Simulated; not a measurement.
**PbBrF: a prediction, then the measurements**

Theory: DFT PBE, scalar-relativistic, plane waves, PAW.

Plane waves to 420 eV, a k mesh through Γ of 6×6×4 on the computed 6-atom cell and Gaussian smearing (0.02 eV); no spin polarisation.

Relaxed structure:

```
Pb Br F
1.0
     4.15762    0.00000    0.00000
     0.00000    4.15762    0.00000
     0.00000    0.00000    8.37081
Pb Br F
2 2 2
Direct
  0.00000 0.50000 0.18069
  0.50000 0.00000 0.81931
  0.00000 0.50000 0.66276
  0.50000 0.00000 0.33724
  0.00000 0.00000 0.00000
  0.50000 0.50000 0.00000
```

| Item | Value |
| --- | --- |
| Space group | P4/nmm (No. 129) |
| Volume per atom | 24.12 Å³ |
| Formation energy from the elements' standard states (uncorrected) | -1.661 eV/atom |
| Kohn–Sham band gap | 2.67 eV, direct at Z |
| Orbital (Löwdin) character of the top 1 eV of the valence band | Br 4p 84 % |
| Orbital (Löwdin) character of the lowest 1 eV of the conduction band | Pb 6p 79 %, unprojected 4 % |
| Electron masses at the edge by direction of the standard setting (m_e; one valley, along these axes only; no spin-orbit coupling) | x: 0.42; y: 0.42; z: 0.57 |
| Hole masses at the edge by direction of the standard setting (m_e; one valley, along these axes only; no spin-orbit coupling) | x: 1.4; y: 1.4; z: 1.1 |
| Electronic dielectric constant xx, yy, zz (independent particles) | 5.7, 5.7, 4.5 |
| Bader charge by site (e) | Pb (2 in the cell) 1.39, Br (2 in the cell) -0.62, F (2 in the cell) -0.78 |

Spin-orbit coupling is left out, which matters for the bands of heavy elements. The cell holds layers, chains or molecules and no dispersion correction was added, so their binding is poorly described.

**Against measurements.**

Against the measured lattice constant a of PbBrF, 4.18 Å (a printed reference work (data compilation)), the calculated 4.158 Å is off by -0.5 %. Against the measured lattice constant c of PbBrF, 7.59 Å (a printed reference work (data compilation)), the calculated 8.371 Å is off by +10.3 %. The calculation is for 0 K without zero-point motion.

The structure comes from a generated guess; another structure or a mixture of phases may lie lower. Kohn–Sham gaps at this level usually fall short of measured ones. Löwdin shares on free-atom orbitals overweight diffuse shells in the empty bands.

Time and hardware: 4 of the runs behind this (inputs of 6 atoms) took 22 s to 4.5 min of wall time each, on one thread of Intel Xeon at 2.5 GHz (Skylake/Cascade Lake). Of these: PBE cell relaxation (2 runs), 22 to 82 s each; PBE single point, 2.8 min. Launch command: `dft run input.yaml --threads 1 --pin off --max-ram 2560MiB --backend cpu --events-out ev --progress --plain --runs-dir out`. Each time covers all that its run computed. The hosts were shared, and the program was a development build.
